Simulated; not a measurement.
# ZnSnN2: what a guessed cell relaxes into, part 2 of 2

The task: take a trial cell of ZnSnN2 to zero force and stress.

DFT PBE, scalar-relativistic, plane waves, PAW.

## 4. Coarse relaxation, continued

The end of the coarse run is made exact in the group found at a tolerance of 0.06 Å and reduced to its primitive cell.

input.yaml

```yaml
crystal:
  lattice:
    - [4.0348456167, 0.0, 0.0]
    - [0.0, 4.0348456167, 0.0]
    - [0.0, 0.0, 2.8751312053]
  atoms:
    - { symbol: Zn, position: [0.0, 0.0, 0.0] }
    - { symbol: Sn, position: [0.5, 0.5, 0.0] }
    - { symbol: "N", position: [0.5, 0.0, 0.5] }
    - { symbol: "N", position: [0.0, 0.5, 0.5] }
basis:
  ecutwfc: 420
kpoints:
  mp_grid: { grid: [4, 4, 6] }
hamiltonian:
  xc: pbe
scf:
  occupations: { method: gaussian, width: 0.1 }
  lower_state_search: "off"
output:
  forces: true
  stress: true
  eigenvalues: true
relax:
  adjacent_minimum: "off"
  f_tol: 0.04
  max_steps: 70
  cell: { stress_tol: 0.4 }
```

Launch:

```
> dft run input.yaml --threads 1 --pin off --max-ram 2560MiB --backend cpu --events-out ev --progress --plain --runs-dir out
```

Standard output, cut to the lines that bear on the results:

```text
[...]
relax step   4: F+E_penalty+E_count = -10106.11815725 eV  Δ(F+E_penalty+E_count) = -8.031e-4 eV  max|allowed force component| = 6.311e-30 eV/Å  Δτ_max = 0.0000 Å  P = +0.081 GPa  Ω = 46.997 Å³  stress off target by 1.01e-1 GPa  SCF on the basis re-selected at this cell (its energy is not [...]
SCF converged after 6 iterations
Free energy (F): -10106.118157 eV
[...]
E sigma→0 (E₀):  -10106.109942 eV
Entropy (-TS):   -0.016430 eV (-4.107 meV/atom)
Fermi energy:    12.710286 eV
[...]
--- Forces (eV/Å), atoms counted from 1 ---
  atom   1  Zn     0.00000000     0.00000000     0.00000000
  atom   2  Sn     0.00000000     0.00000000     0.00000000
  atom   3  N      0.00000000     0.00000000     0.00000000
  atom   4  N     -0.00000000     0.00000000     0.00000000
[...]
--- Stress (GPa, compression-positive) ---
        0.070696       0.000000       0.000000
        0.000000       0.070696       0.000000
        0.000000       0.000000       0.100784
  P = ⅓ Tr σ = 0.0807 GPa (0.807 kbar)
--- Band table (eV; the first three rows and the last of 24) ---
[... band rows left out ...]
[...]
--- Relaxed structure (3 steps of the walk, 3 accepted, 1 SCFs on fresh bases) ---
  F+E_penalty+E_count = -10106.11815725 eV   max|allowed force component| = 6.311e-30 eV/Å   (the final SCF, on the basis selected at the relaxed cell)
  cell:  # Å, volume = 46.9970 Å³
    - [4.011753843747746, 2.156239033321272e-34, 0.0]
    - [2.156239033321272e-34, 4.011753843747746, 0.0]
    - [0.0, 0.0, 2.9201251522590095]
  atoms:
    - { symbol: Zn, position: [1.1653425806003406e-38, -1.1653425806003406e-38, 0.0] }
    - { symbol: Sn, position: [0.5, 0.5, 0.0] }
    - { symbol: N, position: [0.5, -1.1653425806006152e-38, 0.5] }
    - { symbol: N, position: [1.1653425806006152e-38, 0.5, 0.5] }
```

It took 8.5 s on 1 thread of Intel Xeon at 2.70GHz, shared host; peak memory 0.37 GiB.

## 5. Final relaxation

The end of the coarse run is made exact in the group found at a tolerance of 0.06 Å and reduced to its primitive cell.

input.yaml

```yaml
crystal:
  lattice:
    - [4.0117538437, 0.0, 0.0]
    - [0.0, 4.0117538437, 0.0]
    - [0.0, 0.0, 2.9201251523]
  atoms:
    - { symbol: Zn, position: [0.0, 0.0, 0.0] }
    - { symbol: Sn, position: [0.5, 0.5, 0.0] }
    - { symbol: "N", position: [0.5, 0.0, 0.5] }
    - { symbol: "N", position: [0.0, 0.5, 0.5] }
basis:
  ecutwfc: 420
kpoints:
  mp_grid: { grid: [12, 12, 16] }
hamiltonian:
  xc: pbe
scf:
  occupations: { method: gaussian, width: 0.1 }
output:
  forces: true
  stress: true
  eigenvalues: true
relax:
  adjacent_minimum: "off"
  f_tol: 0.01
  max_steps: 80
  cell: { stress_tol: 0.05 }
```

Launch:

```
> dft run input.yaml --threads 1 --pin off --max-ram 2560MiB --backend cpu --events-out ev --progress --plain --runs-dir out
```

Standard output, cut to the lines that bear on the results:

```text
Warning: RAYON_NUM_THREADS=1 ignored (pool sized by the plan → 1); use --threads N
[...]
[... 5 set-up lines as earlier in the session ...]
[...]
Crystal: 4 atoms, lattice volume = 46.997 Å³
Basis set: ecut = 420 eV, 921 PW (Γ), exchange–correlation on 54×54×40 points (8 copies of the dense FFT grid, shifted against one another)
Bands: 22, of which v1, the nominal top of the filled ones, is band 18 counted from 1 (17 counted from 0)
[... 1 set-up line as earlier in the session ...]
Space group: P4/mmm (ITA 123), of the structure as read, at distance tolerance 3.6e-5 Å
k-points: 252 of 2304
[...]
  atom   3  N      0.00000000     0.00000000     0.00000000
  atom   4  N     -0.00000000     0.00000000     0.00000000
[...]
--- Stress (GPa, compression-positive) ---
       -0.017137       0.000000       0.000000
        0.000000      -0.017137       0.000000
        0.000000       0.000000      -0.010111
  P = ⅓ Tr σ = -0.0148 GPa (-0.148 kbar)
--- Band table (eV; the first three rows and the last of 252) ---
[... band rows left out ...]
[...]
--- Relaxed structure (3 steps of the walk, 3 accepted, 1 SCFs on fresh bases) ---
  F+E_penalty+E_count = -10106.15547156 eV   max|allowed force component| = 3.944e-30 eV/Å   (the final SCF, on the basis selected at the relaxed cell)
  cell:  # Å, volume = 46.9462 Å³
    - [4.011527776424404, -6.690646913834148e-36, 0.0]
    - [-2.0071940741502444e-35, 4.011527776424404, 0.0]
    - [0.0, 0.0, 2.9172969396765476]
  atoms:
    - { symbol: Zn, position: [-3.3110421730264962e-37, 5.860251633675215e-39, 0.0] }
    - { symbol: Sn, position: [0.5, 0.5, 0.0] }
    - { symbol: N, position: [0.5, 5.860251633675166e-39, 0.5] }
    - { symbol: N, position: [9.93312651907949e-37, 0.5, 0.5] }
```

Run time: 67 s. Hardware: 1 thread of Intel Xeon at 2.70GHz, shared host; peak memory 0.55 GiB.

The steps of the relaxation:

| step | E - E(step 1) (eV/cell) | largest force component (eV/Å) | pressure (GPa) | volume (Å³) |
| --- | --- | --- | --- | --- |
| 1 | 0.0000 | 0.0000 | -0.16 | 47.00 |
| 2 | -0.0002 | 0.0000 | 0.04 | 46.93 |
| 3 | -0.0002 | 0.0000 | -0.01 | 46.95 |
| 4 | -0.0001 | 0.0000 | -0.01 | 46.95 |

Step 1 is the start. Step 4 repeats the geometry before it on a plane-wave basis chosen anew for that cell, so its energy need not be comparable with the rows above.

|  | before | after | change |
| --- | --- | --- | --- |
| a (Å) | 4.012 | 4.012 | 0.0 % |
| b (Å) | 4.012 | 4.012 | 0.0 % |
| c (Å) | 2.920 | 2.917 | -0.1 % |
| volume (Å³/atom) | 11.75 | 11.74 | -0.1 % |
| shortest distance (Å) | 2.481 | 2.480 | 0.0 % |
| space group (0.01 Å) | P4/mmm | P4/mmm | same |

The run keeps the 16 symmetry operations of the start, so it could not have lowered the symmetry.

## 6. A further run, with the input changed

input.yaml

```yaml
crystal:
  lattice:
    - [4.0115277764, 0.0, 0.0]
    - [0.0, 4.0115277764, 0.0]
    - [0.0, 0.0, 2.9172969397]
  atoms:
    - { symbol: Zn, position: [0.0, 0.0, 0.0] }
    - { symbol: Sn, position: [0.5, 0.5, 0.0] }
    - { symbol: "N", position: [0.5, 0.0, 0.5] }
    - { symbol: "N", position: [0.0, 0.5, 0.5] }
basis:
  ecutwfc: 420
  ecutrho_ratio: 2
kpoints:
  mp_grid: { grid: [12, 12, 16] }
hamiltonian:
  xc: pbe
scf:
  occupations: { method: gaussian, width: 0.1 }
  max_iter: 60
output:
  forces: true
  eigenvalues: true
  stress: true
```

Launch:

```
> dft run input.yaml --threads 1 --pin off --max-ram 2560MiB --backend cpu --events-out ev --progress --plain --runs-dir out
```

Standard output, cut to the lines that bear on the results:

```text
Warning: basis.ecutrho_ratio = 2 (ecutrho = 840 eV) is below the records' recommended 1680 eV
settings of this run that can trade accuracy for cost: basis.ecutrho_ratio < 4. Do not mix this run's numbers with those of runs without the same settings; the input reference describes each key
Warning: RAYON_NUM_THREADS=1 ignored (pool sized by the plan → 1); use --threads N
[...]
[... 5 set-up lines as earlier in the session ...]
[...]
Crystal: 4 atoms, lattice volume = 46.946 Å³
Basis set: ecut = 420 eV, 921 PW (Γ), exchange–correlation on 48×48×32 points (8 copies of the dense FFT grid, shifted against one another)
[...]
SCF iter   8: F=-10106.168729 eV  HF=-10106.168729 eV  |F-HF|=7.28e-11  |Δ(HF+E_count)|=   2.08e-8  Δρ=3.15e-6  dr2=3.69e-9  ethr=2.78e-10  ⟨swp⟩=5.4  Hψ=22198  notcnv=0
[...]
SCF converged after 8 iterations
Free energy (F): -10106.168729 eV
[...]
E sigma→0 (E₀):  -10106.163095 eV
Entropy (-TS):   -0.011269 eV (-2.817 meV/atom)
Fermi energy:    12.741959 eV
[...]
--- Forces (eV/Å), atoms counted from 1 ---
  atom   1  Zn    -0.00000000    -0.00000000     0.00000000
  atom   2  Sn     0.00000000     0.00000000     0.00000000
  atom   3  N      0.00000000     0.00000000     0.00000000
  atom   4  N      0.00000000    -0.00000000     0.00000000
[...]
--- Stress (GPa, compression-positive) ---
        0.298906       0.000000       0.000000
        0.000000       0.298906       0.000000
        0.000000       0.000000       0.319884
  P = ⅓ Tr σ = 0.3059 GPa (3.059 kbar)
--- Band table (eV; the first three rows and the last of 252) ---
[... band rows left out ...]
[...]
settings of this run that can trade accuracy for cost: basis.ecutrho_ratio < 4. Do not mix this run's numbers with those of runs without the same settings; the input reference describes each key
```

It took 24 s on 1 thread of Intel Xeon at 2.70GHz, shared host; peak memory 0.55 GiB.

## 7. A look at that input

This run ends as converged, with warnings (cutoff below recommended). Its log warns: «basis.ecutrho_ratio = 2 (ecutrho = 840 eV) is below the records' recommended 1680 eV»

The suspect setting: basis.ecutrho_ratio is 2. The grid or cutoff for the density and potential is too coarse for the wavefunction basis: a density holds Fourier components up to twice the waves' wavevector.

The way back: delete basis.ecutrho_ratio (the default then holds).

```csv
run,ending,energy change,pressure (GPa),gap (eV),force (eV/Å),cycles,time
step 5,converged,0,0.0,0.00,0.00,-,67 s
altered,converged,-3.3 meV/atom,0.3,0.00,0.00,8,24 s
```

Changing the numerical grids moves the energy by -3.3 meV/atom, and the pressure goes from 0.0 to 0.3 GPa. The log warns that the cutoff is under what these potentials recommend, so the shift holds truncation error.

## 8. Outcome

The summary covers parts 1 to 2. Changes of volume or cell count from the first structure of part 1.

| quantity | value |
| --- | --- |
| symmetry at the end (tolerance 0.05 Å) | space group P4/mmm (No. 123) |
| conventional cell | a = 4.012 Å, b = 4.012 Å, c = 2.917 Å, α = 90.00°, β = 90.00°, γ = 90.00° |
| volume | 11.74 Å³/atom |
| energy over the elements (uncorrected; H, N, O, F and Cl as molecules), grey Sn | +1.28 eV/atom |
| gap on the mesh | none (metal) |

The space group P4/mmm (No. 123) is kept, and the volume per atom shrinks by 26.6 % from the first guess. The formation energy is positive, so the separate elements lie lower. No finished test with a distortion of lower symmetry is shown, so the end may be a saddle point.
